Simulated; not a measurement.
Level of theory: DFT PBE, scalar-relativistic, plane waves, PAW. Several structures of Nb₃Sn₂S₂ were relaxed, and the powder pattern of one of them was computed from 10° to 70° in 2θ (λ = 1.5406 Å; lines under 1 % are left out).

Cu Kα1 powder pattern (kinematic, no thermal factors).
```json
{"2θ (°)": "18.05", "relative intensity": "56"}
{"2θ (°)": "18.41", "relative intensity": "17"}
{"2θ (°)": "21.19", "relative intensity": "12"}
{"2θ (°)": "29.92", "relative intensity": "27"}
{"2θ (°)": "30.37", "relative intensity": "35"}
{"2θ (°)": "35.55", "relative intensity": "20"}
{"2θ (°)": "35.75", "relative intensity": "47"}
{"2θ (°)": "36.58", "relative intensity": "43"}
{"2θ (°)": "37.33", "relative intensity": "100"}
{"2θ (°)": "43.15", "relative intensity": "95"}
{"2θ (°)": "46.67", "relative intensity": "6"}
{"2θ (°)": "47.13", "relative intensity": "28"}
{"2θ (°)": "47.59", "relative intensity": "3"}
{"2θ (°)": "48.25", "relative intensity": "8"}
{"2θ (°)": "48.85", "relative intensity": "3"}
{"2θ (°)": "52.84", "relative intensity": "2"}
{"2θ (°)": "53.68", "relative intensity": "10"}
{"2θ (°)": "53.96", "relative intensity": "7"}
{"2θ (°)": "56.16", "relative intensity": "5"}
{"2θ (°)": "56.70", "relative intensity": "7"}
{"2θ (°)": "57.37", "relative intensity": "5"}
{"2θ (°)": "62.17", "relative intensity": "25"}
{"2θ (°)": "63.18", "relative intensity": "33"}
{"2θ (°)": "65.68", "relative intensity": "4"}
{"2θ (°)": "65.97", "relative intensity": "3"}
{"2θ (°)": "66.30", "relative intensity": "10"}
{"2θ (°)": "66.42", "relative intensity": "1"}
{"2θ (°)": "66.96", "relative intensity": "3"}
{"2θ (°)": "67.44", "relative intensity": "1"}
```

**Question.** Which structure gives it?
A. Space group R-3m (No. 166), trigonal, a = 5.882 Å, c = 14.728 Å. Nb has 2 S at 2.47 Å, 4 Nb at 2.94 Å and 4 Sn at 2.94–2.98 Å; Sn on its first site is surrounded by 6 Nb at 2.94 Å and 2 S at 3.11 Å; S has 3 Nb at 2.47 Å, 1 Sn at 3.11 Å, 3 Sn at 3.46 Å, 3 S at 3.64 Å and 3 Sn at 3.84 Å; 1 more site not described.
B. Space group Cmmm (No. 65), orthorhombic, a = 3.366 Å, b = 26.230 Å, c = 3.315 Å. Around Nb on a site of symmetry m2m lie 4 S at 2.54 Å, 4 Nb at 2.90 Å, 5 Nb at 3.31–3.37 Å and 1 Sn at 3.56 Å; Sn has 2 Sn at 3.12 Å, 4 Sn at 3.31–3.37 Å, 4 S at 3.54 Å and 1 Nb at 3.56 Å; S has 5 Nb at 2.54–2.61 Å, 4 S at 3.31–3.37 Å and 4 Sn at 3.54 Å; 1 more site not described.
C. Space group P-3m1 (No. 164), trigonal, a = 3.205 Å, c = 15.995 Å. Around Nb on a site of symmetry 3m lie 3 S at 2.43 Å, 3 Sn at 3.02 Å and 6 Nb at 3.20 Å; Sn has 6 Nb at 3.01–3.02 Å and 6 Sn at 3.20 Å; S has 3 Nb at 2.43 Å; 1 more site not described.

**Answer.** A. Its strongest line, at 2θ = 37.33°, has d = λ/(2 sin θ) = 2.407 Å and is the (2 0 2) reflection of the conventional R-3m cell with a = 5.882 Å, c = 14.728 Å. The others have their strongest lines at 38.2° (B); 34.2° (C).

The cells needn't be stable.
